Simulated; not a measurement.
The elements of this relaxed trial crystal are hidden behind letters.

```
lattice vectors (Å)
   2.6634   -4.5365    0.0000
   2.6634    4.5365    0.0000
  -1.9046    0.0000    4.8385
fractional positions
X 0.2417 0.2417 0.2539
X 0.7583 0.7583 0.7461
X 0.5853 0.9272 0.2401
X 0.0728 0.4147 0.7599
X 0.4147 0.0728 0.7599
X 0.9272 0.5853 0.2401
Z 0.8338 0.1662 0.0000
Z 0.1662 0.8338 0.0000
```

These are results of an electronic-structure code, DFT PBE, scalar-relativistic, plane waves, PAW, not measurements. The final run on the 8-atom cell used 420 eV, a Γ-centred 8×8×6 mesh, 0.10 eV smearing and no spin polarisation.

```
Space group                              : C2/m (No. 12)
Conventional cell                        : a = 5.327 Å, b = 9.073 Å, c = 5.200 Å, β = 111.5°
Volume per atom                          : 14.62 Å³
Density                                  : 4.42 g/cm³
Formation energy                         : −0.41 eV/atom
Gap on the 8×8×6 mesh of the 8-atom cell : 0 eV (a metal)
```

Energies are uncorrected and count from the elements' standard states at the same level.

Question: X is a d-block element of period 4 and Z is a p-block element of period 2. Which elements are they?

Answer: X = Ti, Z = C, so the formula is Ti3C. Density times volume gives a mean mass of 4.42 × 14.62/1.6605 = 38.9 u per atom, and this set has 38.9 u. Among the elements that the hints allow, noble gases aside, only these give it. Ti on a site of symmetry m is surrounded by 2 C at 2.10 Å and 12 Ti at 2.94–3.17 Å; around Ti on a site of symmetry 1 lie 2 C at 2.09–2.11 Å and 12 Ti at 2.86–3.17 Å; C is surrounded by 6 Ti at 2.09–2.11 Å.

A structure relaxed within its symmetry needn't be a true minimum. Another cell of the same search, in P-3m1, lies 28 meV/atom lower, so this cell isn't the stable form at this level.

Wall times, where recorded: PBE single point (8 atoms), 39 s; PBE cell relaxation (3 runs, 4 to 8 atoms), 26 s to 4.5 min each. They ran on one thread of Intel Xeon at 2.7 GHz. Launch command: `dft run input.yaml --threads 1 --pin off --max-ram 2560MiB --backend cpu --events-out ev --progress --plain --runs-dir out`. The times give a sense of scale, and aren't a controlled comparison. The hosts were shared with other jobs. The program was a development build.
